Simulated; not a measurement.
This is a single-point calculation with a plane-wave code on an ordered 8-atom cell of YAl₃N₄ on the wurtzite lattice (Pm); the level of theory is PBE+SOC. Cell and atoms come from a relaxation with r2SCAN.

input.yaml:
```yaml
crystal:
  lattice:
    - [5.1604069402, 0.0, 0.0434999854]
    - [0.0, 3.2602615985, 0.0]
    - [0.0462546395, 0.0, 5.77177119]
  atoms:
    - { symbol: Al, position: [0.0012970925, 0.0, 0.6774620478] }
    - { symbol: Al, position: [-0.0033016233, 0.5, 0.1532733333] }
    - { symbol: Al, position: [0.5104508609, 0.5, 0.8356795187] }
    - { symbol: "Y", position: [0.5140927593, 0.0, 0.3376397592] }
    - { symbol: "N", position: [0.6362678896, 0.0, 0.7041966206] }
    - { symbol: "N", position: [0.6403332275, 0.5, 0.1277737526] }
    - { symbol: "N", position: [0.1339193895, 0.5, 0.8293587087] }
    - { symbol: "N", position: [0.066940404, 0.0, 0.3346162589] }
kpoints:
  mp_grid: { grid: [6, 8, 4] }
  band_path:
    path:
      - [0.0, 0.0, 0.0]
      - [0.0, -0.5, 0.0]
      - [0.0, -0.5, -0.5]
      - [0.0, 0.0, -0.5]
      - [-0.5, 0.0, -0.5]
      - [-0.5, -0.5, -0.5]
      - [-0.5, -0.5, 0.0]
      - [-0.5, 0.0, 0.0]
    npoints: 1
hamiltonian:
  xc: pbe
scf:
  occupations: { method: fixed }
  n_extra_bands: 12
magnetization:
  noncollinear: true
  spin_orbit: true
output:
  forces: true
  stress: true
  eigenvalues: true
  write_density: true
  write_potential: true
  elf: true
  volumetric_format: npy
```

Run as `dft run input.yaml --threads 4 --pin off --max-ram 6451MiB --backend cpu --events-out ev --progress --plain --runs-dir out`.

Task: It ran on 4 threads of Arm Neoverse V1, with other jobs on the host. About how long did it take, and how much host memory at the peak?

Result: About 45 s, with a peak of 1.1 GiB.

Main lines of the log:
```
scf.n_extra_bands = 12 over 40 filled bands (N_el = 40.0): the run solves 52 bands
Pseudopotential: Al, paw_fr, valence charge 3, recommended cutoff 420 eV (normal)
Pseudopotential: Y, paw_fr, valence charge 11, recommended cutoff 420 eV (normal)
Pseudopotential: N, paw_fr, valence charge 5, recommended cutoff 420 eV (normal)
Functional definition: PBE
Crystal: 8 atoms, lattice volume = 97.099 Å³
Basis set: ecut = 420 eV, 1889 PW (Γ)
Symmetry: 2 space group operations + 2 with time reversal
Magnetic group: BNS 6.19 (UNI 26)
k-points: 70 of 192 (time reversal used)
Projection manifold: j_resolved (fully-relativistic pseudo-atomic orbitals)
SCF iter   1: HF=-7013.221352 eV  Δρ=1.11e-1  dr2=1.70e1
preconditioner: auto → Resta (q_TF=auto, 2.353 Å⁻¹)  ε∞=4.1  [insulator: Δε(μ)=2.889 eV  ℏωp=23.2 eV]
SCF iter   2: HF=-7009.600091 eV  Δρ=5.68e-2  dr2=5.30e0
SCF iter   3: HF=-7008.073181 eV  Δρ=2.38e-2  dr2=6.74e-1
SCF iter   4: HF=-7007.916934 eV  Δρ=5.64e-3  dr2=2.71e-2
SCF iter   5: HF=-7007.920365 eV  Δρ=2.19e-3  dr2=4.98e-3
SCF iter   6: HF=-7007.919721 eV  Δρ=7.59e-4  dr2=4.70e-4
SCF iter   7: HF=-7007.919892 eV  Δρ=1.74e-4  dr2=3.43e-5
SCF iter   8: HF=-7007.919931 eV  Δρ=1.22e-4  dr2=1.58e-5
SCF iter   9: HF=-7007.919928 eV  Δρ=2.23e-5  dr2=3.45e-7
SCF iter  10: HF=-7007.919928 eV  Δρ=3.54e-6  dr2=1.71e-8
SCF 1 converged in 10 iterations: F = -7007.919928 eV  dr2 = 1.71e-8
SCF converged after 10 iterations
Free energy (F): -7007.919928 eV
Fermi energy:    8.419509 eV
--- Forces (eV/Å), atoms counted from 1 ---
  atom   1  Al      0.08296      0.00000    -0.00835
  atom   2  Al      0.15447      0.00000      0.00353
  atom   3  Al    -0.06601      0.00000    -0.10194
  atom   4  Y     -0.07050      0.00000      0.03830
  atom   5  N     -0.04844      0.00000    -0.07856
  atom   6  N     -0.08696      0.00000      0.12456
  atom   7  N     -0.01974      0.00000    -0.00031
  atom   8  N       0.05424      0.00000      0.02277
--- Stress (GPa, compression-positive) ---
        3.221324       0.000000       0.130401
        0.000000       3.326927       0.000000
        0.130369       0.000000       3.240501
  P = ⅓ Tr σ = 3.2629 GPa (32.629 kbar)
```

The file bands.tsv (bands near the Fermi energy, numbered from 0, rounded):
```tsv
# k_distance	band_30	band_31	band_32	band_33	band_34	band_35	band_36	band_37	band_38	band_39	band_40	band_41	band_42	band_43	band_44	band_45	band_46	band_47
# fermi_ev = 8.419509
# [0, 0, 0] at k_distance = 0.000000
# [0, -0.5, 0] at k_distance = 0.963601
# [0, -0.5, -0.5] at k_distance = 1.507961
# [0, 0, -0.5] at k_distance = 2.471562
# [-0.5, 0, -0.5] at k_distance = 3.080410
# [-0.5, -0.5, -0.5] at k_distance = 4.044012
# [-0.5, -0.5, 0] at k_distance = 4.588371
# [-0.5, 0, 0] at k_distance = 5.551972
# levels_relative_to = fermi_ev
0.000	-1.235	-1.235	-1.220	-1.220	-1.097	-1.097	-1.067	-1.067	-0.761	-0.761	2.289	2.289	3.534	3.534	3.838	3.838	5.802	5.802
0.964	-2.452	-2.452	-2.004	-2.004	-1.259	-1.259	-1.210	-1.210	-0.412	-0.412	3.405	3.405	4.048	4.048	4.275	4.275	6.144	6.144
1.508	-2.116	-2.116	-1.864	-1.864	-1.358	-1.358	-1.002	-1.002	-0.244	-0.244	3.019	3.019	4.050	4.050	4.418	4.418	5.185	5.185
2.472	-1.644	-1.644	-1.315	-1.315	-0.958	-0.958	-0.794	-0.794	-0.554	-0.554	3.701	3.701	3.977	3.977	5.140	5.140	5.265	5.265
3.080	-1.868	-1.868	-1.730	-1.730	-1.530	-1.530	-0.655	-0.655	-0.596	-0.596	3.618	3.618	4.654	4.654	4.965	4.965	5.137	5.137
4.044	-2.142	-2.142	-2.124	-2.124	-1.532	-1.532	-1.447	-1.447	0.000	0.000	3.787	3.787	3.940	3.940	4.061	4.061	4.259	4.259
4.588	-1.993	-1.993	-1.827	-1.827	-1.273	-1.273	-1.197	-1.197	-0.467	-0.467	3.627	3.627	4.369	4.369	4.852	4.852	5.539	5.539
5.552	-1.729	-1.729	-1.609	-1.609	-1.499	-1.499	-0.945	-0.945	-0.910	-0.910	3.374	3.374	3.894	3.894	4.231	4.231	4.843	4.843
```
In order the rows are Γ, Z, D, B, A, E, C₂, Y₂.

Planar averages along the third cell vector, from rho_z.tsv and v_z.tsv (valence density with its augmentation; electrostatic potential energy of an electron, of which only differences have a meaning):
```csv
z (Å),ρ (e/Å³),v_es (eV)
0.00,0.204,9.07
0.29,0.277,6.55
0.43,0.333,4.95
0.72,0.412,2.90
1.01,0.438,2.47
1.15,0.454,2.18
1.44,0.592,-0.12
1.73,0.771,-2.82
2.02,0.785,-2.78
2.16,0.718,-1.46
2.45,0.457,3.00
2.74,0.227,7.05
2.89,0.171,8.09
3.17,0.151,8.12
3.46,0.217,6.71
3.61,0.283,5.54
3.90,0.430,2.84
4.18,0.527,0.74
4.47,0.555,0.36
4.62,0.534,1.09
4.91,0.440,3.22
5.19,0.303,5.90
5.34,0.244,7.32
5.63,0.196,9.12
```

The PBE+SOC gap is indirect, 2.29 eV (E to Γ), below the direct gap of 3.05 eV at Γ. Edges are sought over the mesh and the listed points. With the atoms held, the mean pressure is +3.26 GPa (compression positive). The largest force is 0.15 eV/Å.

These are computed values for a non-magnetic cell that may be hypothetical; none is a measurement.
